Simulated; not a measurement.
**ScGe2: reading a single point**

```xyz
3
Lattice="1.8361 3.2614 -0.0197 -1.8561 3.2730 -0.0514 0.0335 -0.0434 3.9140" Properties=species:S:1:pos:R:3 pbc="T T T"
Sc    1.7740    3.1762   -0.0178
Ge   -0.0428    2.2424    1.8953
Ge   -0.1861    4.3154    1.9120
```

Method: r2SCAN, no spin polarisation; PAW, plane waves to 500 eV, 6×6×5 (shifted by 0, 0.5, 0.5 steps) mesh, fermi-dirac occupations (width 0.1 eV), atoms fixed.

**Stress.** The pressure is 36.4 GPa (compression positive), so with the atoms held at these fractions the cell would first expand; the forces are large, so a full relaxation may end otherwise. The principal stresses 5.7, 34.2, 69.3 GPa differ, so its shape would change too.
**Forces.** The largest is on Ge2: 3.04 eV/Å, components (-2.41, -1.85, -0.15). It makes 123° with the line to a nearest neighbour, Ge3 at 2.08 Å.
**Charges.** Bader charges in e: Sc +1.42, Ge -0.71. In the mean Sc gives up most and Ge takes most.
**Electronic structure.** It is a metal, with about 2.1 states/eV a cell as the mean within 0.25 eV of the Fermi level, mostly Sc d (49 %), Ge p (30 %) and Ge s (14 %).
**Contacts.** Ge–Ge at 2.08 Å: least valence density 0.78 e/Å³ and ELF 0.56 there. Sc–Ge at 2.80 Å: least valence density 0.22 e/Å³ and ELF 0.14 there. Both are smooth PAW fields, read partly inside the augmentation spheres.

Origin: a known structure type with other elements, at an estimated volume, so it need not be a known compound. Caveats: the k mesh is coarse if the cell is a metal; atoms or cell far from equilibrium.

Timing: the run behind this (3 atoms in its input) took 1.9 min of wall time on one thread (processor not recorded). The program was a development build.
